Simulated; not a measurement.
**Structure relaxation of GaGeO₂**

Method: DFT PBE, scalar-relativistic, plane waves, PAW. Cutoff 420 eV, Γ-centred k mesh, Gaussian smearing, no spin polarisation in the final step.

GaGeO₂ was placed on the sites of a reported LiRhO2 cell (R-3m, No. 166), with Ga in place of Li, Ge in place of Rh, at a guessed volume.

```xyz
4
Lattice="1.6680 0.9630 5.2655 -1.6680 0.9630 5.2655 0.0000 -1.9261 5.2655" Properties=species:S:1:pos:R:3 pbc="T T T"
Ga    0.0000    0.0000    7.8982
Ge    0.0000    0.0000    0.0000
O     0.0000    0.0000    3.9491
O     0.0000    0.0000   11.8474
```

Steps on the 6×6×6 mesh (4 atoms). 11 of 13 steps are shown, and the free energy counts from the last. Trial steps that were taken back and renewals of the plane-wave basis can be among the rows.

```
step  ΔF (meV/atom) V (Å³/atom) P (GPa) largest force component (eV/Å)
   1          412.6        12.69     1.40                           0.633
   2          397.3        12.83    -0.89                           0.476
   3          372.9        12.28     1.95                           0.236
   4          281.6        11.97     3.70                           0.335
   5          169.5        12.03     1.45                           0.170
   6           78.7        11.89     1.99                           0.285
   8           30.3        11.95    -1.56                           0.002
   9           29.3        11.83    -0.07                           0.008
  10            5.9        11.83     2.15                           0.002
  11            1.0        11.93     1.12                           0.016
  13            0.0        12.03     0.09                           0.004
```

A final relaxation ran on a 18×18×18 mesh. The relaxed crystal, R-3m (No. 166):

```cif
data_structure
_symmetry_space_group_name_H-M 'R-3m:H'
_symmetry_Int_Tables_number 166
_cell_length_a 2.9556
_cell_length_b 2.9556
_cell_length_c 19.1319
_cell_angle_alpha 90.000
_cell_angle_beta 90.000
_cell_angle_gamma 120.000
_cell_volume 144.74
loop_
_atom_site_label
_atom_site_type_symbol
_atom_site_symmetry_multiplicity
_atom_site_Wyckoff_symbol
_atom_site_fract_x
_atom_site_fract_y
_atom_site_fract_z
_atom_site_occupancy
Ga1 Ga 3 b 0.66667 0.33333 0.83333 1
Ge1 Ge 3 a 0.00000 0.00000 0.00000 1
O1 O 6 c 0.33333 0.66667 0.88919 1
```

```
Volume per atom          : 12.1 Å³
Density                  : 6.0 g/cm³
Energy over the elements : -1.10 eV/atom
Gap on the 18×18×18 mesh : 0 eV (a metal)
```

Formation energies are uncorrected and refer to the elements' standard structures at the same level (O₂ as a molecule).

The final run used a 18×18×18 mesh on its 4-atom cell and 0.10 eV smearing. The k mesh leaves about 4 meV/atom of noise in metals. No dispersion correction is applied, so the spacing between layers, chains or molecules is poorly fixed, and with it the volume and density.

A structure relaxed within its symmetry needn't be a true minimum.

Cost: 3 runs of about 3.9 core-minutes in all, on Arm Neoverse V1 (shared hosts).